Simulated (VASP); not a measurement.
# Pt: stacking-fault energies

Pt, Fm-3m (no. 225), 10 atoms in the cell. PBE, tilted supercell; PAW potentials Pt (PBE set).

Layers: 10; Slip plane: (111); Slip vector: 1/6<112>.

## Input

INCAR.step1:
```
SYSTEM = Pt
  ALGO = Normal
  EDIFF = 1E-7
  EDIFFG = -0.005
  ENCUT = 350
  IBRION = 2
  ISIF = 3
  ISMEAR = 1
  KPAR = 4
  LASPH = .True.
  LCHARG = .False.
  LREAL = .False.
  LWAVE = .False.
  NELM = 100
  NSW = 30
  PREC = Accurate
  SIGMA = 0.15
```

INCAR.step2:
```
SYSTEM = Pt
  ALGO = Normal
  EDIFF = 1E-6
  ENCUT = 290
  ISMEAR = 1
  KPAR = 4
  LASPH = .True.
  LCHARG = .False.
  LREAL = .False.
  LWAVE = .False.
  NCORE = 1
  NELM = 100
  PREC = Accurate
  SIGMA = 0.05
```

INCAR.step3, as INCAR.step2 but for:
```
+ EDIFFG = -0.02
+ IBRION = 2
+ NSW = 20
```

KPOINTS.step1:
```
k-points
0
Gamma
  14 14 14
```

KPOINTS.step2:
```
Automatic mesh
0
Gamma
  17 17 2
  0 0 0
```

POSCAR.step1:
```
Pt
1.0
    0.0000000000      1.9609000000      1.9609000000
    1.9609000000      0.0000000000      1.9609000000
    1.9609000000      1.9609000000      0.0000000000
Pt
1
Direct
    0.0000000000      0.0000000000      0.0000000000
```

POSCAR.step2:
```
Pt
1.0
    1.9812395218     -1.9812395218      0.0000000000
    0.0000000000      1.9812395218     -1.9812395218
   13.8686766526     13.8686766526     11.8874371308
Pt
10
Direct
    0.4000000000      0.8000000000      0.0500000000
    0.7000000000      0.4000000000      0.1500000000
    0.0000000000      0.0000000000      0.2500000000
    0.3000000000      0.6000000000      0.3500000000
    0.6000000000      0.2000000000      0.4500000000
    0.9000000000      0.8000000000      0.5500000000
    0.2000000000      0.4000000000      0.6500000000
    0.5000000000      0.0000000000      0.7500000000
    0.8000000000      0.6000000000      0.8500000000
    0.1000000000      0.2000000000      0.9500000000
```

POSCAR.step3:
```
Pt
1.0
    1.9812395218     -1.9812395218      0.0000000000
    0.0000000000      1.9812395218     -1.9812395218
   13.5384700656     14.0337799460     12.0525404242
Pt
10
Selective dynamics
Direct
    0.4083333330      0.8041666670      0.0500000000  F F T
    0.7250000000      0.4125000000      0.1500000000  F F T
    0.0416666670      0.0208333330      0.2500000000  F F T
    0.3583333330      0.6291666670      0.3500000000  F F T
    0.6750000000      0.2375000000      0.4500000000  F F T
    0.9916666670      0.8458333330      0.5500000000  F F T
    0.3083333330      0.4541666670      0.6500000000  F F T
    0.6250000000      0.0625000000      0.7500000000  F F T
    0.9416666670      0.6708333330      0.8500000000  F F T
    0.2583333330      0.2791666670      0.9500000000  F F T
```

POSCAR.step4:
```
Pt
1.0
    1.9812395218     -1.9812395218      0.0000000000
    0.0000000000      1.9812395218     -1.9812395218
   13.2082634786     14.1988832395     12.2176437177
Pt
10
Selective dynamics
Direct
    0.4166666670      0.8083333330      0.0500000000  F F T
    0.7500000000      0.4250000000      0.1500000000  F F T
    0.0833333330      0.0416666670      0.2500000000  F F T
    0.4166666670      0.6583333330      0.3500000000  F F T
    0.7500000000      0.2750000000      0.4500000000  F F T
    0.0833333330      0.8916666670      0.5500000000  F F T
    0.4166666670      0.5083333330      0.6500000000  F F T
    0.7500000000      0.1250000000      0.7500000000  F F T
    0.0833333330      0.7416666670      0.8500000000  F F T
    0.4166666670      0.3583333330      0.9500000000  F F T
```

POSCAR.step5:
```
Pt
1.0
    1.9812395218     -1.9812395218      0.0000000000
    0.0000000000      1.9812395218     -1.9812395218
   12.8780568917     14.3639865330     12.3827470112
Pt
10
Selective dynamics
Direct
    0.4250000000      0.8125000000      0.0500000000  F F T
    0.7750000000      0.4375000000      0.1500000000  F F T
    0.1250000000      0.0625000000      0.2500000000  F F T
    0.4750000000      0.6875000000      0.3500000000  F F T
    0.8250000000      0.3125000000      0.4500000000  F F T
    0.1750000000      0.9375000000      0.5500000000  F F T
    0.5250000000      0.5625000000      0.6500000000  F F T
    0.8750000000      0.1875000000      0.7500000000  F F T
    0.2250000000      0.8125000000      0.8500000000  F F T
    0.5750000000      0.4375000000      0.9500000000  F F T
```

POSCAR.step6:
```
Pt
1.0
    1.9812395218     -1.9812395218      0.0000000000
    0.0000000000      1.9812395218     -1.9812395218
   12.5478503047     14.5290898265     12.5478503047
Pt
10
Selective dynamics
Direct
    0.4333333330      0.8166666670      0.0500000000  F F T
    0.8000000000      0.4500000000      0.1500000000  F F T
    0.1666666670      0.0833333330      0.2500000000  F F T
    0.5333333330      0.7166666670      0.3500000000  F F T
    0.9000000000      0.3500000000      0.4500000000  F F T
    0.2666666670      0.9833333330      0.5500000000  F F T
    0.6333333330      0.6166666670      0.6500000000  F F T
    0.0000000000      0.2500000000      0.7500000000  F F T
    0.3666666670      0.8833333330      0.8500000000  F F T
    0.7333333330      0.5166666670      0.9500000000  F F T
```

Commands (each step's output is kept before the next begins):
```
cat potpaw_PBE.64/Pt/POTCAR > POTCAR
cp INCAR.step1 INCAR
cp KPOINTS.step1 KPOINTS
cp POSCAR.step1 POSCAR
mpirun -np 4 vasp_std > vasp.out
rm WAVECAR CHG
cp INCAR.step2 INCAR
cp KPOINTS.step2 KPOINTS
cp POSCAR.step2 POSCAR
mpirun -np 4 vasp_std > vasp.out
rm WAVECAR CHG
cp INCAR.step3 INCAR
cp POSCAR.step3 POSCAR
mpirun -np 4 vasp_std > vasp.out
rm WAVECAR CHG
cp POSCAR.step4 POSCAR
mpirun -np 4 vasp_std > vasp.out
rm WAVECAR CHG
cp POSCAR.step5 POSCAR
mpirun -np 4 vasp_std > vasp.out
rm WAVECAR CHG
cp POSCAR.step6 POSCAR
mpirun -np 4 vasp_std > vasp.out
```

## Result

- Stable fault (mJ/m²): 306
- Highest of the places run (mJ/m²): 306
- Fault area a cell (Å²): 6.799

Energy along the slip:

| Share of the slip vector | mJ/m² |
|---|---|
| 0.00 | 0 |
| 0.25 | 115 |
| 0.50 | 242 |
| 0.75 | 306 |
| 1.00 | 306 |

Limits: the atoms relax along the third lattice vector alone, which leans a little with the slip; the slip tilts the cell and so moves its k mesh: in metals the stable fault's energy is sure to about 30 mJ/m² alone, so a small one isn't resolved.

VASP 6.6.1 took 3674 s on 4 cores (Intel Xeon 6975P-C (Granite Rapids)), a shared host.
